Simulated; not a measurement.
## InHgS2: reading a single point

```
Hg In S
1.0
     4.02139    0.00000    0.00000
     0.00000   13.74061    0.00000
     0.00000    0.00000    6.99475
Hg In S
4 4 8
Direct
  0.00000 0.35912 0.57091
  0.00000 0.64088 0.07091
  0.00000 0.14896 0.23694
  0.00000 0.85104 0.73694
  0.50000 0.39795 0.07280
  0.50000 0.60205 0.57280
  0.50000 0.10900 0.74947
  0.50000 0.89100 0.24947
  0.00000 0.51640 0.29710
  0.00000 0.48360 0.79710
  0.00000 0.23720 0.96810
  0.00000 0.76280 0.46810
  0.50000 0.27800 0.45990
  0.50000 0.72200 0.95990
  0.00000 0.03180 0.45900
  0.00000 0.96820 0.95900
```

Single point with r2SCAN, no spin polarisation. Cutoff 500 eV, PAW datasets, 8×3×5 Γ-centred k mesh, fermi-dirac filling (width 0.0251 eV).

(1) Is the cell too large or too small?

(2) Is there a gap?

(3) Is it stable against the elements?

(4) Which atom feels the largest force, and which way?

Origin: a known structure type with other elements, at an estimated volume, so it need not be a known compound. Caveats: many states at the Fermi level without spin polarisation, so a magnetic state may lie lower; atoms or cell far from equilibrium.

Results:

(1) The pressure is 1.5 GPa (compression positive), so with the atoms held at these fractions the cell would first expand; the forces are large, so a full relaxation may end otherwise. The principal stresses -2.1, 3.1, 3.6 GPa differ, so its shape would change too.

(2) It is a metal, with about 4 states/eV a cell as the mean within 0.25 eV of the Fermi level, mostly S p (46 %) and In s (39 %).

(3) -0.20 eV an atom against the elements' usual phases (free molecules for gases, crystals otherwise, with no correction for O₂ or N₂), so it is bound against them; other compounds may still compete. Relaxing would lower it.

(4) The largest is on S11 (and as large on other atoms): 1.89 eV/Å, components (0.00, 1.26, -1.40). It makes 171° with the line to a nearest neighbour, Hg3 at 2.24 Å, pointing away from it.

The run behind this (16 atoms in its input) took 2.7 min (wall time) on one thread (processor not recorded). The program was a development build.
